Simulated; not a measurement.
# OsSb2 (CdI2 type): other levels of theory at one geometry

An exercise on one series of results from a longer session: the logs are not shown, and one member is left open.

Program: an electronic-structure code. Level of theory: DFT at several levels, plane waves, PAW. These are calculated values, not measurements.

1 further run of the same task is left out (it didn't finish). Runs told in other sessions of the task aren't counted.

**The system as given**

Symmetry: P-3m1, No. 164, trigonal system. Conventional cell: a = 3.709 Å, b = 3.709 Å, c = 5.889 Å, α = 90.00°, β = 90.00°, γ = 120.00°. Os (site symmetry -3m) is surrounded by 6 Sb at 2.68 Å. Around Sb (site symmetry 3m) lie 3 Os at 2.68 Å.

As a file:

```
CELL_PARAMETERS angstrom
3.70908 0.00000 0.00000
-1.85454 3.21215 0.00000
0.00000 0.00000 5.88885
ATOMIC_POSITIONS crystal
Os 0.00000 0.00000 0.00000
Sb 0.33333 0.66667 0.27437
Sb 0.66667 0.33333 0.72563
```

This cell comes from an earlier session at PBE: 23.387 Å³/atom at 0.00 GPa, on a 10×10×6 mesh, metallic.

Levels to run: PBE+SOC; r²SCAN; PBEsol; LDA; HSE06. Hardware: 2 threads of Arm Neoverse V1, shared host.

The first run:

Input file input.yaml:

```yaml
crystal:
  lattice:
    - [3.7090770114, 0.0, 0.0]
    - [-1.8545385057, 3.2121549165, 0.0]
    - [0.0, 0.0, 5.8888505007]
  atoms:
    - { symbol: Os, position: [0.0, 0.0, 0.0] }
    - { symbol: Sb, position: [0.3333333333, 0.6666666667, 0.2743694189] }
    - { symbol: Sb, position: [0.6666666667, 0.3333333333, 0.7256305811] }
basis:
  ecutwfc: 420
  ecutrho_ratio: 4
kpoints:
  mp_grid: { grid: [10, 10, 6] }
hamiltonian:
  xc: pbe
scf:
  occupations: { method: gaussian, width: 0.05 }
output:
  forces: true
  stress: true
  eigenvalues: true
  populations: true
  dos: { projected: true, de: 0.02 }
  write_density: true
  write_potential: true
  elf: true
  volumetric_format: npy
magnetization:
  noncollinear: true
  spin_orbit: true
```

On the command line:

```console
> dft run input.yaml --threads 2 --pin off --max-ram 2662MiB --backend cpu --events-out ev --progress --plain --runs-dir out
```

Steps of the session up to this table: PBE+SOC; r²SCAN; PBEsol; LDA; HSE06.

One table of the session follows, with a row left open; its other results are not shown here.

| level | pressure (GPa) |
| --- | --- |
| PBE | 0.0 |
| LDA | -6.6 |
| PBEsol | ? |
| PBE+SOC | 0.6 |
| r²SCAN | -2.3 |
| HSE06 | -5.0 |

Q: Estimate the row for PBEsol from the others.

**Answer.** pressure (GPa): -4.4. In the column «pressure (GPa)» it lies between HSE06 (-5.0) and r²SCAN (-2.3).

The pressure runs from -6.6 GPa (LDA) to 0.6 GPa (PBE+SOC); a negative pressure means that level wants a smaller cell, a positive one a larger cell. Total energies of different levels have different zeros and can't be compared.

To keep in mind: Warnings in the runs' records: filled band counts differ across k points, stress exchange threshold loose, stress scf threshold loose.

Wall-clock times with 3 atoms in the input: PBEsol single point, 4.4 s; LDA single point, 4.7 s; r2SCAN single point, 12 s; PBE single point, 28 s; PBE single point with spin-orbit coupling, 46 s; HSE06 single point, 52 s. They ran on 2 threads of Arm Neoverse V1. Each time covers all that its run computed. The machines were shared, and the program was a development build.
